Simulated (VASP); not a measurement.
# ZrH (P4/mmm) in VASP: relaxation of cell and atoms with PBE

Aim: the relaxation of cell and atoms of ZrH with PBE.

Program: VASP 6.6.1. These are calculated values, not measurements. Logs are shortened: lines on timing, memory, paths and dates and some standing lists are left out, and cuts for length are marked.

## (1) The structure

The structure is tetragonal, space group P4/mmm (No. 123). Conventional cell: a = 2.494 Å, b = 2.494 Å, c = 3.211 Å, α = 90.00°, β = 90.00°, γ = 90.00°. Zr (site symmetry 4/mmm) has 8 H at 2.38 Å and 4 Zr at 2.49 Å as nearest neighbours. H (site symmetry 4/mmm) has 8 Zr at 2.38 Å and 4 H at 2.49 Å as nearest neighbours.

The cell was built by a generator and needn't be a form met in nature.

## (2) Relaxation of cell and atoms, PBE

Input file INCAR:

```
SYSTEM = ZrH
PREC = Normal
ENCUT = 520
EDIFF = 1E-4
ISMEAR = 0
SIGMA = 0.15
LREAL = .False.
LASPH = .True.
NELM = 60
ALGO = Fast
ISIF = 3
LWAVE = .False.
LCHARG = .False.
GGA = PE
IBRION = 2
NSW = 24
EDIFFG = -0.08
```

Input file KPOINTS:

```
Automatic mesh
0
Gamma
  8 8 6
  0 0 0
```

Input file POSCAR:

```
ZrH
1.0
    2.4938240000      0.0000000000      0.0000000000
    0.0000000000      2.4938240000      0.0000000000
    0.0000000000      0.0000000000      3.2106620800
Zr H
1 1
Direct
    0.0000000000      0.0000000000      0.0000000000
    0.5000000000      0.5000000000      0.5000000000
```

Potentials or basis: VASP PAW PBE potentials, release 64 (Zr_sv, H).

The run is started by

```sh
> cat potpaw_PBE.64/Zr_sv/POTCAR potpaw_PBE.64/H/POTCAR > POTCAR
> mpirun -np 1 vasp_std > vasp.out
```

OUTCAR:

```text
SYSTEM = ZrH
   PREC = Normal
   ENCUT = 520
   EDIFF = 1E-4
   ISMEAR = 0
   LREAL = .False.
   LASPH = .True.
   NELM = 60
   ISIF = 3
   GGA = PE
   IBRION = 2
   NSW = 24
   EDIFFG = -0.08

 ion  position               nearest neighbor table
   1  0.000  0.000  0.000-   2 2.38   2 2.38   2 2.38   2 2.38   2 2.38   2 2.38   2 2.38   2 2.38

   2  0.500  0.500  0.500-   1 2.38   1 2.38   1 2.38   1 2.38   1 2.38   1 2.38   1 2.38   1 2.38

  LATTYP: Found a simple tetragonal cell.
 ALAT       =     2.4938240000
 C/A-ratio  =     1.2874453370

  Lattice vectors:

 A1 = (   2.4938240000,   0.0000000000,   0.0000000000)
 A2 = (   0.0000000000,   2.4938240000,   0.0000000000)
 A3 = (   0.0000000000,   0.0000000000,   3.2106620800)

Analysis of symmetry for initial positions (statically):
=====================================================================
 Subroutine PRICEL returns:
 Original cell was already a primitive cell.

 Routine SETGRP: Setting up the symmetry group for a
 simple tetragonal supercell.

 Subroutine GETGRP returns: Found 16 space group operations
 (whereof 16 operations were pure point group operations)
 out of a pool of 16 trial point group operations.

The static configuration has the point symmetry D_4h.

Analysis of symmetry for dynamics (positions and initial velocities):
=====================================================================
 Subroutine PRICEL returns:
 Original cell was already a primitive cell.

 Routine SETGRP: Setting up the symmetry group for a
 simple tetragonal supercell.

 Subroutine GETGRP returns: Found 16 space group operations
 (whereof 16 operations were pure point group operations)
 out of a pool of 16 trial point group operations.

The dynamic configuration has the point symmetry D_4h.

 Subroutine INISYM returns: Found 16 space group operations
 (whereof 16 operations are pure point group operations),
 and found     1 'primitive' translations

----------------------------------------------------------------------------------------

                                     Primitive cell

  volume of cell :      19.9676

  direct lattice vectors                    reciprocal lattice vectors
     2.493824000  0.000000000  0.000000000     0.400990607  0.000000000  0.000000000
     0.000000000  2.493824000  0.000000000     0.000000000  0.400990607  0.000000000
     0.000000000  0.000000000  3.210662080     0.000000000  0.000000000  0.311462239

  length of vectors
     2.493824000  2.493824000  3.210662080     0.400990607  0.400990607  0.311462239

  position of ions in fractional coordinates (direct lattice)
     0.000000000  0.000000000  0.000000000
     0.500000000  0.500000000  0.500000000

  ion indices of the primitive-cell ions
   primitive index   ion index
                 1           1
                 2           2

----------------------------------------------------------------------------------------

 KPOINTS: Automatic mesh

Automatic generation of k-mesh.
 Grid dimensions read from file:
 generate k-points for:    8    8    6

 Generating k-lattice:

  Cartesian coordinates                     Fractional coordinates (reciprocal lattice)
     0.050123826  0.000000000  0.000000000     0.125000000  0.000000000  0.000000000
     0.000000000  0.050123826  0.000000000     0.000000000  0.125000000  0.000000000
     0.000000000  0.000000000  0.051910373     0.000000000  0.000000000  0.166666667

  Length of vectors
     0.050123826  0.050123826  0.051910373

  Shift w.r.t. Gamma in fractional coordinates (k-lattice)
     0.000000000  0.000000000  0.000000000

 Subroutine IBZKPT returns following result:
 ===========================================

 Found     60 irreducible k-points:

 Following reciprocal coordinates:
            Coordinates               Weight
  0.000000  0.000000  0.000000      1.000000
  0.125000  0.000000  0.000000      4.000000
  0.250000  0.000000  0.000000      4.000000
  0.375000  0.000000  0.000000      4.000000
  0.500000  0.000000  0.000000      2.000000
  0.125000  0.125000  0.000000      4.000000
[... 16 lines left out ...]
  0.375000  0.125000  0.166667     16.000000
  0.500000  0.125000  0.166667      8.000000
 [... further k-points ...]
   k-points           NKPTS =     60   k-points in BZ     NKDIM =     60   number of bands    NBANDS=     10
   number of dos      NEDOS =    301   number of ions     NIONS =      2
   total plane-waves  NPLWV =   3528
   dimension x,y,z NGX =    14 NGY =   14 NGZ =   18
   dimension x,y,z NGXF=    28 NGYF=   28 NGZF=   36
   ions per type =               1   1
   NGX,Y,Z   is equivalent  to a cutoff of   9.33,  9.33,  9.32 a.u.
   NGXF,Y,Z  is equivalent  to a cutoff of  18.67, 18.67, 18.64 a.u.
 SYSTEM =  ZrH
   PREC   = normal    normal or accurate (medium, high low for compatibility)
   ISTART =      0    job   : 0-new  1-cont  2-samecut
   ICHARG =      2    charge: 1-file 2-atom 10-const
   ISPIN  =      1    spin polarized calculation?
   LNONCOLLINEAR =      F non collinear calculations
   LSORBIT =      F    spin-orbit coupling
   LASPH  =      T    aspherical Exc in radial PAW
   ENCUT  =  520.0 eV  38.22 Ry    6.18 a.u.   4.64  4.64  5.97*2*pi/ulx,y,z
   NELM   =     60;   NELMIN=  2; NELMDL= -5     # of ELM steps
   EDIFF  = 0.1E-03   stopping-criterion for ELM
   LREAL  =      F    real-space projection
   EDIFFG = -.8E-01   stopping-criterion for IOM
   NSW    =     24    number of steps for IOM
   IBRION =      2    ionic relax: 0-MD 1-quasi-New 2-CG
   NFREE  =      1    steps in history (QN), initial steepest desc. (CG)
   ISIF   =      3    stress and relaxation
   ISYM   =      2    0-nonsym 1-usesym 2-fastsym
   POTIM  = 0.5000    time-step for ionic-motion
   TEBEG  =    0.0;   TEEND  =   0.0 temperature during run
   PSTRESS=    0.0 pullay stress
   NELECT =      13.0000    total number of electrons
   NUPDOWN=      -1.0000    fix difference up-down
   EMIN   =  10.00;   EMAX   =-10.00  energy-range for DOS
   EFERMI =   0.00;   METHOD = LEGACY
   ISMEAR =     0;   SIGMA  =   0.15  broadening in eV -4-tet -1-fermi 0-gaus
   EFERMI_NEDOS =   21; number of points for ismear=-14 and -15
   IALGO  =     68    algorithm
   IMIX   =      4    mixing-type and parameters
     AMIX     =   0.40;   BMIX     =  1.00
     AMIX_MAG =   1.60;   BMIX_MAG =  1.00
  volume/ion in A,a.u.               =       9.98        67.37
  Fermi-wavevector in a.u.,A,eV,Ry     =   1.418885  2.681304 27.391723  2.013235
  Thomas-Fermi vector in A             =   2.539964
   LORBIT       =      0    0 simple, 1 ext, 2 COOP (PROOUT), +10 PAW based schemes
   GGA     = PE    functional components
   LHFCALC =     F    Hartree Fock is set to
   AEXX    =    0.0000 exact exchange contribution
   IVDW    =     0    specifies the selected vdW correction
   LEPSILON=     F    determine dielectric tensor
   LRPA    =     F    only Hartree local field effects (RPA)
 conjugate gradient relaxation of ions
 non-spin polarized calculation
 RMM-DIIS sequential band-by-band and
 Gauss-broadening in eV      SIGMA  =   0.15
  energy-cutoff  :      520.00
  volume of cell :       19.97
 maximum number of plane-waves:       560
   NGX =  9   NGY =  9   NGZ = 11

--------------------------------------- Ionic step        1  -------------------------------------------

 number of electron      12.9999995 magnetization

 Free energy of the ion-electron system (eV)
  ---------------------------------------------------
  ext. energy  EPLUGINS =         0.00000000
  ---------------------------------------------------
  free energy    TOTEN  =       -10.09822361 eV

  energy without entropy =      -10.08140503  energy(sigma->0) =      -10.08981432

 E-fermi :  11.6663     XC(G=0): -12.2517

 val. band max:       11.6207799078   @ k =   0.5000   0.3750   0.1667
 cond. band min:      11.7009146247   @ k =   0.2500   0.0000   0.0000
 fundamental gap:      0.0801347169
 Fermi energy:        11.6663246047

 k-point     1 :       0.0000    0.0000    0.0000
  band No.  band energies     occupation
      1     -37.3325      2.00000
      2     -15.0114      2.00000
      3     -13.3110      2.00000
      4     -13.3110      2.00000
      5       2.2773      2.00000
      6       8.5197      2.00000
      7       8.8217      2.00000
      8      17.9620      0.00000
      9      17.9621      0.00000
     10      19.9919      0.00000
[... 287 lines left out ...]
 k-point    24 :       0.5000    0.1250    0.1667
  band No.  band energies     occupation
      1     -36.5492      2.00000
      2     -17.0626      2.00000
      3     -14.5412      2.00000
      4     -13.4973      2.00000
      5       5.7627      2.00000
      6      10.8255      2.00000
      7      11.1824      1.99999
      8      11.7098      0.68167
      9      14.5452      0.00000
     10      16.9385      0.00000

 [... further k-points ...]
[... 5 lines left out ...]
  --------------------------------------------------------------------------------------
  -------------------------------------------------------------------------------------
  Total        8.3100272      8.3100272     -0.6237111      0.0000000     -0.0000000      0.0000000
  in kB      666.7865479    666.7865479    -50.0458292      0.0000000     -0.0000000      0.0000000
  external PRESSURE =     427.8424222 kB  Pullay stress =       0.0000000 kB
[... 89 lines left out ...]
  FREE ENERGIE OF THE ION-ELECTRON SYSTEM (eV)
  ---------------------------------------------------
  free  energy   TOTEN  =       -11.3084603645 eV

  energy  without entropy=      -11.2915761313  energy(sigma->0) =      -11.30001825

[... ionic steps 4 to 7 ...]

--------------------------------------- Ionic step        8  -------------------------------------------

 number of electron      13.0000017 magnetization

------------------------ aborting loop because EDIFF is reached ----------------------------------------

  FORCE on cell =-STRESS in cart. coord.  units (eV):
  Direction    XX          YY          ZZ          XY          YZ          ZX
  --------------------------------------------------------------------------------------
  -------------------------------------------------------------------------------------
  Total        0.0827208      0.0827208      0.1728839      0.0000000     -0.0000000      0.0000000
  in kB        5.3542839      5.3542839     11.1902899      0.0000000     -0.0000000      0.0000000
  external PRESSURE =       7.2996192 kB  Pullay stress =       0.0000000 kB
[... 57 lines left out ...]
  energy  without entropy=      -11.4167238641  energy(sigma->0) =      -11.42137452

--------------------------------------- Ionic step       10  -------------------------------------------

 number of electron      13.0000016 magnetization

 Free energy of the ion-electron system (eV)
  ---------------------------------------------------
  ext. energy  EPLUGINS =         0.00000000
  ---------------------------------------------------
  free energy    TOTEN  =       -11.42594701 eV

  energy without entropy =      -11.41664804  energy(sigma->0) =      -11.42129753

 E-fermi :   8.8465     XC(G=0): -11.2629

 val. band max:        8.7883940330   @ k =   0.2500   0.2500   0.3333
 cond. band min:       8.9288764969   @ k =   0.5000   0.1250   0.1667
 fundamental gap:      0.1404824639
 Fermi energy:         8.8465489689

 k-point     1 :       0.0000    0.0000    0.0000
  band No.  band energies     occupation
      1     -39.7777      2.00000
      2     -17.2486      2.00000
      3     -17.2486      2.00000
      4     -17.2091      2.00000
      5       0.6169      2.00000
      6       6.9918      2.00000
      7       7.0300      2.00000
      8      14.2280      0.00000
      9      14.2586      0.00000
     10      14.2586      0.00000
[... 287 lines left out ...]
 k-point    24 :       0.5000    0.1250    0.1667
  band No.  band energies     occupation
      1     -39.5830      2.00000
      2     -18.3904      2.00000
      3     -17.3789      2.00000
      4     -17.2823      2.00000
      5       3.6558      2.00000
      6       7.4001      2.00000
      7       8.9289      0.43764
      8       9.7668      0.00000
      9      12.2531      0.00000
     10      13.0694      0.00000

 [... further k-points ...]
[... 5 lines left out ...]
  --------------------------------------------------------------------------------------
  -------------------------------------------------------------------------------------
  Total       -0.0468708     -0.0468708      0.1426645      0.0000000      0.0000000      0.0000000
  in kB       -3.0171329     -3.0171329      9.1834956      0.0000000      0.0000000      0.0000000
  external PRESSURE =       1.0497433 kB  Pullay stress =       0.0000000 kB
[... 17 lines left out ...]
  FREE ENERGIE OF THE ION-ELECTRON SYSTEM (eV)
  ---------------------------------------------------
  free  energy   TOTEN  =       -11.4259470099 eV

  energy  without entropy=      -11.4166480435  energy(sigma->0) =      -11.42129753

 reached required accuracy - stopping structural energy minimisation
```

Wall time 25 s (1 thread of Intel Xeon 6975P-C (Granite Rapids), shared host); peak memory 0.12 GiB.

Results:

```yaml
Free_energy: -11.4259 eV
Relaxed_volume: 12.44 Å³/atom
Relaxed_cell: a = 2.920 Å, b = 2.920 Å, c = 2.919 Å, α = 90.00°, β = 90.00°, γ = 90.00°
Space_group_after_relaxing_to_0.05_Å: Pm-3m (No. 221)
Energy_gained_by_relaxing: 663.9 meV/atom
Ionic_steps: 10
Pressure_after_relaxing: 0.1 GPa
Band_gap_on_the_k_mesh: none (metal or under the smearing width)
```

The path:
```
step  energy change (eV)  largest force (eV/Å)  pressure (GPa)  volume (Å³)
   1              0.0000                0.0000           42.78        19.97
   2             -1.1736                0.0000          -10.28        28.34
   3             -1.2102                0.0000           -5.66        26.68
   4             -1.3230                0.0000           -2.28        25.39
   5             -1.3271                0.0000           -1.05        25.15
   6             -1.3272                0.0000           -1.08        25.11
   7             -1.3269                0.0000           -0.94        25.05
   8             -1.3276                0.0000            0.73        24.75
   9             -1.3278                0.0000            0.68        24.84
  10             -1.3277                0.0000            0.10        24.89
```

Final structure:
```
Zr H
1.0
     2.92008    0.00000    0.00000
     0.00000    2.92008    0.00000
     0.00000    0.00000    2.91896
Zr H
1 1
Direct
  0.00000 0.00000 0.00000
  0.50000 0.50000 0.50000
```

Levels at points of the mesh, in eV from the Fermi level:
| k point | band 5 | band 6 | band 7 | band 8 | band 9 | band 10 |
| --- | --- | --- | --- | --- | --- | --- |
| (0.00, 0.00, 0.00) | -8.23 | -1.85 | -1.82 | 5.38 | 5.41 | 5.41 |
| (0.50, 0.00, 0.00) | -4.84 | -2.66 | -0.92 | 2.11 | 2.14 | 5.76 |
| (0.50, 0.50, 0.00) | -6.18 | -0.45 | 2.97 | 2.97 | 3.74 | 3.74 |
| (0.00, 0.00, 0.50) | -4.84 | -2.68 | -0.95 | 2.14 | 2.14 | 6.04 |
| (0.50, 0.00, 0.50) | -6.17 | -0.50 | 2.94 | 2.97 | 3.72 | 3.76 |
| (0.50, 0.50, 0.50) | -2.48 | -2.15 | -2.12 | -2.12 | 7.62 | 7.67 |

Caveat: the volume moved by over 15 % at a fixed basis, so the end points are rough; the relaxation stopped at a loose force limit of 0.08 eV/Å, so its end isn't a converged minimum.
